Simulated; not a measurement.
**A plane-wave run on HgSe**

The input, for the program (plane waves, PAW):

```yaml
crystal:
  lattice:
    - [0.0, 3.117599, 3.117599]
    - [3.117599, 0.0, 3.117599]
    - [3.117599, 3.117599, 0.0]
  atoms:
    - { symbol: Se, position: [0.25, 0.25, 0.25] }
    - { symbol: Hg, position: [0.0, 0.0, 0.0] }
  symmetry: { tolerance: 0.0003 }
kpoints:
  mp_grid: { grid: [7, 7, 7], shift: [0, 0, 0] }
  band_path:
    path:
      - [0.0, 0.0, 0.0]
      - [-0.5, -0.5, 0.0]
      - [-0.375, -0.375, 0.25]
      - [-0.375, 0.0, 0.375]
      - [0.0, 0.0, 0.0]
      - [0.0, 0.0, 0.5]
      - [-0.5, -0.25, 0.25]
      - [-0.5, -0.5, 0.0]
    npoints: 8
magnetization:
  noncollinear: true
  spin_orbit: true
scf:
  occupations: { method: fermi_dirac, width: 0.0315 }
  lower_state_search: "off"
  max_iter: 200
hamiltonian:
  pseudopotentials: { kind: paw_fr }
  xc: lda
basis:
  ecutwfc: 420
  fft_grid_basis: typed
output:
  forces: true
  stress: true
  eigenvalues: true
  bader: true
  populations: true
  elf: true
  write_potential: true
  volumetric_format: npy
  dos:
    e_range: [-12, 8]
    de: 0.05
    projected: { site_lists: { Hg: [Hg], Se: [Se] } }
    method: { smearing: { sigma: 0.1, scheme: gaussian } }
checkpoint:
  read: saved_state
```

The run starts from an earlier solution of this cell. The state carries no moments; the state need not be the lowest.

Excerpt of what it printed:

```
Pseudopotentials: kind: paw_fr
Pseudopotential: Se, paw_fr, valence charge 16, recommended cutoff 420 eV (normal), Se.paw#standard-fr
Pseudopotential: Hg, paw_fr, valence charge 20, recommended cutoff 420 eV (normal), Hg.paw#standard-fr
Functional definition: SPW92
  exchange = slater_x
  correlation = pw_c
Crystal: 2 atoms, lattice volume = 60.603 Å³
Basis set: ecut = 420 eV, 1243 PW (Γ)
Bands: 44, of which v1, the nominal top of the filled ones, is band 36 counted from 1 (35 counted from 0)
Symmetry: 24 space group operations + 24 with time reversal
Magnetic group: BNS 216.75 (UNI 1577), of the structure as read, at distance tolerance 1.2e-3 Å
k-points: 20 of 343 (time reversal used)
Initial density: read from a saved state, or passed on in memory by an earlier SCF of this step, an earlier step, the calling program or the single point that the run made first
Functional: x = slater, c = lda
SCF iter   1: F=—  Δρ=2.75e-3  dr2=1.17e-3  dr2_m=0.00e0 (ungated)  |M|=0.00e0 ∫|m|=0.00e0 μB
SCF iter   2: F=—  Δρ=1.77e-3  dr2=3.26e-4  dr2_m=0.00e0 (ungated)  |M|=0.00e0 ∫|m|=0.00e0 μB
SCF iter   3: F=—  Δρ=5.11e-4  dr2=2.09e-5  dr2_m=0.00e0 (ungated)  |M|=0.00e0 ∫|m|=0.00e0 μB
SCF iter   4: F=—  Δρ=3.30e-5  dr2=2.82e-7  dr2_m=0.00e0 (ungated)  |M|=0.00e0 ∫|m|=0.00e0 μB
SCF iter   5: F=—  Δρ=1.03e-5  dr2=1.19e-7  dr2_m=0.00e0 (ungated)  |M|=0.00e0 ∫|m|=0.00e0 μB
SCF iter   6: F=-18945.2054 eV  Δρ=2.19e-6  dr2=1.54e-9  dr2_m=0.00e0 (ungated)  |M|=0.00e0 ∫|m|=0.00e0 μB
Magnetization: |M| = 0.0000 μB,  M = (+0.0000, +0.0000, +0.0000) μB
Absolute magnetization: 0.0000 μB (∫|m|)
  site 0: m = (+0.0000, +0.0000, +0.0000) μB, |m| = 0.0000 μB  (R = 1.11 Å)
  site 1: m = (+0.0000, +0.0000, +0.0000) μB, |m| = 0.0000 μB  (R = 1.11 Å)
Free energy (F): -18945.2054 eV
Harris-Foulkes:  -18945.2054 eV  (|F-HF|=1.24e-9)
Internal energy: -18945.2051 eV  (E = F + TS)
E sigma→0 (E₀):  -18945.2053 eV
Entropy (-TS):   -0.0003 eV (-0.159 meV/atom)
Fermi energy:    7.4307 eV
--- Stress (GPa, compression-positive) ---
       -4.4172       0.0000       0.0000
        0.0000      -4.4172       0.0000
        0.0000       0.0000      -4.4172
  P = ⅓ Tr σ = -4.4172 GPa (-44.172 kbar)
```

Origin: a known structure type with other elements, at an estimated volume, so it need not be a known compound.

Timing: the run behind this (2 atoms in its input) took 26 s of wall time on 2 threads (processor not recorded). The program was a development build.
